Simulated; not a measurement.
F started on a N site in β-Si3N4, 42 atoms, charge −1 (first site at 0.333, 0.667, 0.417 in fractions of the cell)

All numbers come from an electronic-structure code (PAW, plane waves, no spin–orbit coupling) at the single k point (¼, ¼, ¼) without its symmetry partners. The atoms were relaxed with PBEsol in a fixed cell; other functionals are single points on those atoms unless said otherwise. The valence top and gap of the host come from its small cell on a dense mesh, with the band extrema sought between the mesh points, lined up by the mean potential, PBEsol gap 4.19 eV, HSE06 gap 5.76 eV. The charge correction uses an assumed dielectric constant of 8.

Cell: a = 7.625 Å, b = 7.625 Å, c = 8.731 Å, α = 90.00°, β = 90.00°, γ = 120.00°.

Nearest atoms after relaxation, from the placed atom (for vacancies from the middle of the vacant sites): Si at 1.79 Å, Si at 1.89 Å, N at 2.21 Å, N at 2.26 Å, Si at 2.46 Å, N at 2.52 Å, N at 2.61 Å, Si at 2.62 Å.

Chemical potentials μ are those of reference phases of the elements at zero temperature by the same functional (the usual solids, diamond for C, grey Sn, and the molecules H2, N2, O2, F2, Cl2, Br2 and S8).

```tsv
functional	E(defect) − E(host) − Σ nμ + q·E_VBM (eV)	monopole (eV)	alignment (eV)	formation energy at E_F = VBM (eV)	moment (μB)	wall time, shared host
PBEsol	5.80	0.33	-0.01	6.12	1.0	120 s on 7 threads of Neoverse-V2 (relaxation)
```

(1) Estimate the formation energy and moment that HSE06 gives on these atoms.

HSE06 one-electron levels near the gap (the ten most localised at most), from the host's valence top, not corrected for the charge's images:

| level (eV) | spin | filling | atoms sharing it | element of the atom with most weight |
| --- | --- | --- | --- | --- |
| -0.28 | down | 1.00 | 15.3 | spread |
| -0.02 | up | 1.00 | 13.3 | spread |
| 0.32 | down | 1.00 | 9.2 | Si |
| 2.43 | up | 1.00 | 8.3 | Si |
| 4.24 | down | 0.00 | 9.1 | Si |
| 5.50 | up | 0.00 | 13.5 | spread |
| 5.80 | down | 0.00 | 16.1 | spread |
| 6.03 | up | 0.00 | 21.0 | spread |

All elements are taken at their own reference at once; growth conditions shift these energies, within the limits that competing phases set.

One k point and a cell of this size can leave errors of several tenths of an eV in such numbers.

## Answers

(1) 7.47 eV at E_F = VBM (7.14 eV before the monopole term 0.33 eV and the alignment 0.00 eV), moment 1.0 μB.
